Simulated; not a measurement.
## Structure optimisation: aluminium, beta-Sn type

Level of theory: DFT, PBEsol, plane waves (420 eV) with PAW, scalar-relativistic. (PAW data from PBE, frozen cores regenerated.)

k-point mesh 13×13×9, Fermi-Dirac smearing 0.1 eV, no spin polarisation. Cell and atoms relax.

Starting structure:

```yaml
crystal:
  lattice:
    - [-2.517940941, 2.517940941, 1.3747957538]
    - [2.517940941, -2.517940941, 1.3747957538]
    - [2.517940941, 2.517940941, -1.3747957538]
  atoms:
    - { symbol: Al, position: [0.0, 0.0, 0.0] }
    - { symbol: Al, position: [0.75, 0.25, 0.5] }
hamiltonian:
  xc: pbesol
  pseudopotentials:
    kind: paw
    paw:
      Al: "pseudopotentials/Al.paw"
basis:
  ecutwfc: 420
  fft_grid_basis: typed
kpoints:
  mp_grid: { grid: [13, 13, 9], shift: [0, 0, 0] }
magnetization:
  spin_polarized: false
scf:
  occupations: { method: fermi_dirac, width: 0.1 }
relax:
  max_steps: 60
  f_tol: 0.01
  cell: {}
```

What cell does the relaxation end in?

C2/c with a = 2.783 Å, b = 8.713 Å, c = 2.859 Å, β = 90.58°; 17.33 Å³ per atom against 17.43 at the start (-0.6 %).

The cell has left the beta-Sn structure type; it ends in C2/c.

How much energy does the relaxation gain?

244.2 meV per atom.

The k-point mesh keeps fewer symmetry operations than the starting structure has, so the cell can leave it.

Run time: the PBEsol relaxation behind this (2 atoms in its input) needed 51 s (wall time) on 2 threads of Arm Neoverse V1. The host was shared, and the program was a development build.
